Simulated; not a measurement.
Relaxed free-standing sheet of LaIBr:

```yaml
crystal:
  lattice:
    - [4.17048, 0.00000, 0.00000]
    - [-2.08524, 3.61174, 0.00000]
    - [0.00000, 0.00000, 32.00000]
  periodic: [true, true, false]
  atoms:
    - { symbol: La, position: [0.00000, 0.00000, 0.50286] }
    - { symbol: Br, position: [0.33333, 0.66667, 0.56185] }
    - { symbol: I, position: [0.33333, 0.66667, 0.43530] }
```

Level of theory: DFT PBE+D3(BJ), scalar-relativistic, plane waves, PAW. Cutoff 420 eV; k points 12×12×1 on the computed 3-atom cell (Γ-centred); Gaussian smearing, width 0.02 eV; collinear spin with starting moments 0.4 0.0 0.0 μB. The sheet is isolated along c (Coulomb cut-off).

```yaml
Band_gap_on_the_sampled_k_points: 0.47 eV
Least_direct_gap: 0.88 eV
Ionisation_potential_from_the_Kohn-Sham_band_edge: 4.05 eV (top face), 3.97 eV (bottom face)
Electron_affinity_from_the_Kohn-Sham_band_edge: 3.58 eV (top face), 3.50 eV (bottom face)
Nature_of_the_gap: between opposite spins; within one spin it is 0.75 eV (up) and 3.16 eV (down) at most
Moment: 1.00 μB per cell
Bader_charges_e: La1 1.34, Br2 -0.70, I3 -0.64
```

The state reached may not be the lowest one. Spin-orbit coupling is left out, which matters for the bands of heavy elements. Empty f levels come out too low without a Hubbard U and can form the conduction band's edge or flat bands above it. The sheet is a generated trial structure of the 1H type, which may not exist. Gaps are read on the k points sampled, so a band crossing between them can be missed.

Cost: the PBE+D3(BJ) single point behind this (3 atoms in its input) needed 73 s (wall time) on 4 threads of Arm Neoverse V1, with a peak memory of 1.3 GiB. Command: `dft run input.yaml --threads 4 --pin off --max-ram 10240MiB --backend cpu --events-out ev --progress --plain --runs-dir out`. The host was shared with other jobs. The program was a development build.
